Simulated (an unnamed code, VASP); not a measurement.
**One calculation of S, two programs**

The input INCAR:

```
SYSTEM = S
PREC = Accurate ; ENCUT = 600
EDIFF = 1E-6 ; ISMEAR = 0
SIGMA = 0.1 ; LREAL = .False.
LASPH = .True. ; NELM = 100
ALGO = Normal ; ISIF = 3
LWAVE = .False. ; LCHARG = .False.
GGA = PE ; IBRION = 2
NSW = 90 ; EDIFFG = -0.04
```

Contents of KPOINTS:

```
Automatic mesh
0
Gamma
  6 6 6
  0 0 0
```

Contents of POSCAR:

```
S
1.0
    0.0000000000      3.2008828057      5.0383430341
    1.8479943984      0.0000000000      5.0383430341
    1.8479943984      3.2008828057      0.0000000000
S
2
Direct
    0.1666700000      0.8333300000      0.1666700000
    0.8333300000      0.1666700000      0.8333300000
```

Input for the unnamed code:

```yaml
crystal:
  lattice:
    - [0.0, 3.2008828057, 5.0383430341]
    - [1.8479943984, 0.0, 5.0383430341]
    - [1.8479943984, 3.2008828057, 0.0]
  atoms:
    - { symbol: S, position: [0.16667, 0.83333, 0.16667] }
    - { symbol: S, position: [0.83333, 0.16667, 0.83333] }
basis:
  ecutwfc: 420
kpoints:
  mp_grid: { grid: [6, 6, 6] }
hamiltonian:
  xc: pbe
scf:
  occupations: { method: gaussian, width: 0.1 }
  lower_state_search: "off"
output:
  forces: true
  stress: true
  eigenvalues: true
relax:
  adjacent_minimum: "off"
  f_tol: 0.04
  max_steps: 70
  cell: { stress_tol: 0.4 }
```

Alike in both runs: task relaxation of cell and atoms; functional PBE; k mesh 6 × 6 × 6; occupations gaussian, width 0.1 eV; no spin polarisation.

```csv
,VASP,unnamed code
version,VASP 6.6.1,unnamed code
potentials or method,"VASP PAW PBE potentials, release 64 (S)","scalar-relativistic, plane waves, PAW"
plane-wave cutoff (eV),600,420
valence electrons in the cell,12,12
```

VASP gave:

| Item | Value |
| --- | --- |
| gap on the k mesh at the Fermi level, each at its own relaxed structure (eV) | none |
| relaxed volume (Å³/atom) | 35.25 |
| relaxed cell length with the largest relative difference (Å) | 4.021 |
| energy change over the relaxation (meV/atom) | -207 |

Task: Estimate the unnamed code's values.

Result: gap on the k mesh at the Fermi level, each at its own relaxed structure (eV): none; relaxed volume (Å³/atom): 38.02; relaxed cell length with the largest relative difference (Å): 4.292; energy change over the relaxation (meV/atom): -431.

A gap of «none» marks a metal or a gap that the smearing closes. One of these differences is far larger than is usual between the two programs; its cause wasn't traced.

Caveats: the volume moved by over 15 % (VASP).
